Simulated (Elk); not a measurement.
# A metal with nuclear charge 80.99 (Hg–Tl)

The nuclei carry fractional charges, and the cell as many electrons: an alchemical model of alloying.

Elk 11.2.3 (with local patches), all-electron APW+lo, LDA, scalar-relativistic bands, R·Kmax = 7.5, lmax = 8, energies extrapolated to zero smearing, Fermi–Dirac smearing of 0.054 eV, spheres of 2.60 bohr, meshes bcc 14×14×14, fcc 14×14×14, hcp 13×13×7; all structures at 29.58 Å³/atom, hcp at c/a = 1.62. For eight real non-magnetic metals such differences agreed with a second LAPW code within 2 meV/atom on the same meshes, but the meshes themselves leave up to 10 meV/atom. N(EF) comes from the interpolated density of states. The volume was set, not relaxed.

Task: Which structure is lowest at this volume?

Result: bcc, 1 meV/atom below hcp, too close to call on these meshes:

| structure | E − E(bcc, no spin) (meV/atom) | N(EF), interpolated DOS (states/eV/atom) |
| --- | --- | --- |
| bcc | 0.0 | 0.45 |
| fcc | 16.3 | 0.60 |
| hcp | 1.4 | 0.42 |

Run times: 3 timed runs behind this took 26 to 58 s of wall time each, on one thread of Arm Neoverse N1. Launch command: `OMP_NUM_THREADS=1 elk`. The hosts were shared, so the times are rough.
